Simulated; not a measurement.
## TePd: the effect of Hubbard term

The system is TePd.

```
Pd Te
1.0
     3.63109    0.00000    0.00000
     0.00000    3.63109    0.00000
     0.00000    0.00000    3.63109
Pd Te
1 1
Cartesian
  0.0000 0.0000 0.0000
  1.8155 1.8155 1.8155
```

Measurements of this composition are mostly on another form, of space group No. 194.

Alike in all runs:

| Quantity | Value |
| --- | --- |
| Program | unnamed code |
| Task | projected density of states |
| Functional | LDA |
| Potentials or basis | built-in PAW |
| Cutoff | 420 eV (not typed: the program's choice for these potentials) |
| k mesh | 7 × 7 × 7 |
| Occupations | fermi-dirac, width 0.05 eV |
| Spin | no spin polarisation |
| Hubbard projectors | ortho-atomic (the default) |
| Double counting | fll (the default) |

| Hubbard term | pressure (GPa) |
| --- | --- |
| none | -16.6 |
| Pd d U = 1 eV | -16.6 |
| Pd d U = 2 eV | -16.5 |
| Pd d U = 3 eV | -16.4 |
| Pd d U = 4 eV | -16.2 |
| Pd d U = 5 eV | -16.0 |
| Pd d U = 6 eV | -15.7 |
| Pd d U = 8 eV | ? |

Problem. What does the run with Hubbard term Pd d U = 8 eV give?

Solution. Pressure -15.1 GPa.

Worked out: A parabola through the other rows of the pressure, of slope 0.412 GPa per eV there, extrapolates to -15.0 GPa, against the run's -15.1.

Caveats: the PAW data sets come from PBE, with cores solved anew for the run's functional, which leaves a small shift of forces and pressure; the density of states is complete only up to the lowest level of the last band computed; U without spin polarisation on a metal has little footing (some runs); the U is typed as a test and isn't derived for this compound (some runs).

Cost: 8 timed runs behind this (inputs of 2 atoms) needed 2.6 to 4.1 s of wall time each (median 3.6 s), on 2 threads of Intel Xeon Platinum 8259CL (Skylake/Cascade Lake). Launch command: `dft run input.yaml --threads 2 --pin off --max-ram 5632MiB --backend cpu --events-out ev --progress --plain --runs-dir out`. The hosts were shared with other jobs. The program was a development build.
